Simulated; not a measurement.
## Sr: pressure and energy change per atom as volume scale varies

Plane-wave DFT, scalar-relativistic PAW made under PBE with cores redone for the functional, no dispersion; the given relaxed cell is scaled uniformly, energy at zero smearing counts from the unscaled cell, pressure at the given Fermi-Dirac smearing is positive in compression. The results are calculated, by an electronic-structure code.

The cell before it is scaled or strained (space group P6_3/mmc, No. 194):
```
cell vectors (Å)
   4.3356     0.0000     0.0000
  -2.1678     3.7548     0.0000
   0.0000     0.0000    14.1927
atoms (fractions of the cell vectors)
Sr  1.00000  1.00000  1.00000
Sr  0.00000  0.00000  0.50000
Sr  0.33333  0.66667  0.25000
Sr  0.66667  0.33333  0.75000
```

Settings of every row: spin polarised no; functional revPBE; wave cutoff 420 eV; smearing width 0.1 eV; k mesh 10x10x3.

Atom starting moment: 0 on all atoms.

Limits: the cell comes from a prototype or a list of computed structures and needn't be the stable phase.

| row | volume scale | V (Å³/atom) | pressure (GPa) | energy change per atom (meV) |
| --- | --- | --- | --- | --- |
| 1 | 0.88 | 50.83 | 1.72 | 33.09 |
| 2 | 0.92 | 53.141 | ? | ? |
| 3 | 0.96 | 55.451 | 0.49 | 3.16 |
| 4 | 1.04 | 60.072 | -0.4 | 3.15 |
| 5 | 1.08 | 62.383 | -0.74 | 11.64 |
| 6 | 1.12 | 64.693 | -1.03 | 24.65 |

Question: what pressure and energy change per atom should row 2 give?

Worked fit of pressure. Take u = (V_r/V)^(2/3) − 1 with V_r = 60.072 Å³ an atom, which is twice the finite (Eulerian) strain; such expansions in the strain, on which the Birch-Murnaghan equation of state is built, carry the rest volume and the bulk modulus. The shown rows have u = 0.11781, 0.05481, 0, -0.02485, -0.04821. Least squares give pressure = −0.397 + 14.547 × u + 29.1 × u² GPa; a straight line predicts inner rows, each left out in turn, worse (root mean square 0.096 against 0.0043 GPa). All shown rows lie on it to the printed digit. The pressure vanishes at u = 0.0259, or V = 57.81 Å³ an atom, and there the bulk modulus at fixed shape and fractions is B = −V dP/dV = (2/3)(1 + u) dP/du = 11 GPa. Letting shape and atoms relax would as a rule lower it, by much in layered, chain or molecular crystals. The withheld row has u = 0.08516, so the fit gives −0.397 + 14.547 × (0.08516) + 29.1 × (0.08516)² = 1.05 GPa.

The calculation gave 1.05 GPa. The fit meets it to the printed digit.

Worked fit of energy change per atom. Take u = (V_r/V)^(2/3) − 1 with V_r = 60.072 Å³ an atom, which is twice the finite (Eulerian) strain; such expansions in the strain, on which the Birch-Murnaghan equation of state is built, carry the rest volume and the bulk modulus. The shown rows have u = 0.11781, 0.05481, 0, -0.02485, -0.04821. Least squares give energy change per atom = 3.367 − 236.828 × u + 4158.06 × u² meV; a straight line predicts inner rows, each left out in turn, worse (root mean square 14 against 0.47 meV). The rows lie off it by -0.09, 0.28, -0.22, -0.18, 0.20 (root mean square 0.2 meV). The withheld row has u = 0.08516, so the fit gives 3.367 − 236.828 × (0.08516) + 4158.06 × (0.08516)² = 13.35 meV.

The calculation gave 13.74 meV. The fit lies 0.39 meV (2.8 % of the value, 1.3 % of the column's range) below it; its largest miss of a shown row is 0.28 meV.

Timing: 7 timed runs behind this (revPBE equation of state; inputs of 4 atoms) took 4.2 to 5.2 s of wall time each (median 4.7 s), on 2 threads of Arm Neoverse V1. The hosts were shared, and the program was a development build.
